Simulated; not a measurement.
Level of theory: DFT, PBE+U (U_eff = 6 eV on X's open shell), scalar-relativistic, collinear spin; plane waves to 420 eV with PAW datasets, 8×8×8 k-mesh, Gaussian smearing of 0.05 eV. The datasets are the program's generated set soft_2.

The calculation on XCu2Si2, where X is one element, gave:

```
Space group                                  : I4/mmm (No. 139)
Conventional cell                            : a = 4.014 Å, b = 4.014 Å, c = 9.975 Å, α = 90.00°, β = 90.00°, γ = 90.00°
Volume                                       : 16.07 Å³/atom
Band gap                                     : zero (metallic)
Density of states at the Fermi level         : 0.26 states/(eV·atom)
Magnetic state                               : ferromagnetic (the only order tried)
Site spin moments                            : X 7.08 μB
Spin moment of the cell                      : 7.18 μB
Bader charges                                : X 1.49; Cu -0.30; Si -0.45 e
f electrons (orthogonalised atomic orbitals) : X 7.02
Bulk modulus (Birch–Murnaghan)               : 115 GPa
Pressure derivative B0′                      : 4.4
```

Sites: X on 2a, Cu on 4d, Si on 4e.

Which element is X?
A. Gd
B. Eu
C. Dy
D. Sm

A. X is Gd, so the compound is GdCu2Si2.

The Crystallography Open Database holds a cell of this formula and space group, from which this one stands far in volume, proportions or bonds. The database's entry of this formula in the relaxed cell's space group, I4/mmm, has axes of 3.922 × 3.922 × 9.993 Å and 15.37 Å³/atom (1988), the relaxed one 4.014 × 4.014 × 9.975 Å and 16.07.

Scalar-relativistic only: spin–orbit splittings of the heavy atoms' levels are missing. The run wasn't fully tested for a lower electronic state. Site moments are of spin, integrated over atomic spheres. No antiparallel order was tried.

Timing: 8 of the runs behind this (inputs of 5 atoms) took 16 to 32 s of wall time each (median 23 s), on 4 threads of Intel Xeon Platinum 8488C (Sapphire Rapids). Launch command: `dft run input.yaml --threads 4 --pin off --max-ram 8192MiB --backend cpu --events-out ev --progress --plain --runs-dir out`. The hosts were shared, so the times are rough. The program was a development build.
